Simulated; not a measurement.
## Equation of state of rhenium, hcp

Level of theory: DFT, r2SCAN, plane waves (500 eV) with PAW, scalar-relativistic. The PAW files were generated under PBE, with cores re-solved for the functional.

The cell is scaled uniformly from the relaxed one, with fractional coordinates and shape fixed. Energies are extrapolated to zero smearing, pressures are those at the given smearing. Magnetic state: spin not included.

```json
{"V (Å³/atom)": "12.936", "E − E₀ (meV/atom)": "319.9", "P (GPa)": "65.40"}
{"V (Å³/atom)": "13.524", "E − E₀ (meV/atom)": "131.0", "P (GPa)": "38.80"}
{"V (Å³/atom)": "14.112", "E − E₀ (meV/atom)": "30.0", "P (GPa)": "17.35"}
{"V (Å³/atom)": "14.700", "E − E₀ (meV/atom)": "-0.1", "P (GPa)": "0.04"}
{"V (Å³/atom)": "15.288", "E − E₀ (meV/atom)": "27.0", "P (GPa)": "-13.90"}
{"V (Å³/atom)": "15.876", "E − E₀ (meV/atom)": "100.0", "P (GPa)": "-25.12"}
{"V (Å³/atom)": "16.464", "E − E₀ (meV/atom)": "209.9", "P (GPa)": "-34.10"}
```

(1) Fit a third-order Birch-Murnaghan equation.

## Answers

(1) V₀ = 14.70 Å³/atom, B₀ = 387 GPa, B₀′ = 4.4.

Cost: 7 timed runs behind this (r2SCAN equation of state; inputs of 2 atoms) took 17 to 29 s of wall time each (median 23 s), on one thread (processor not recorded). The program was a development build.
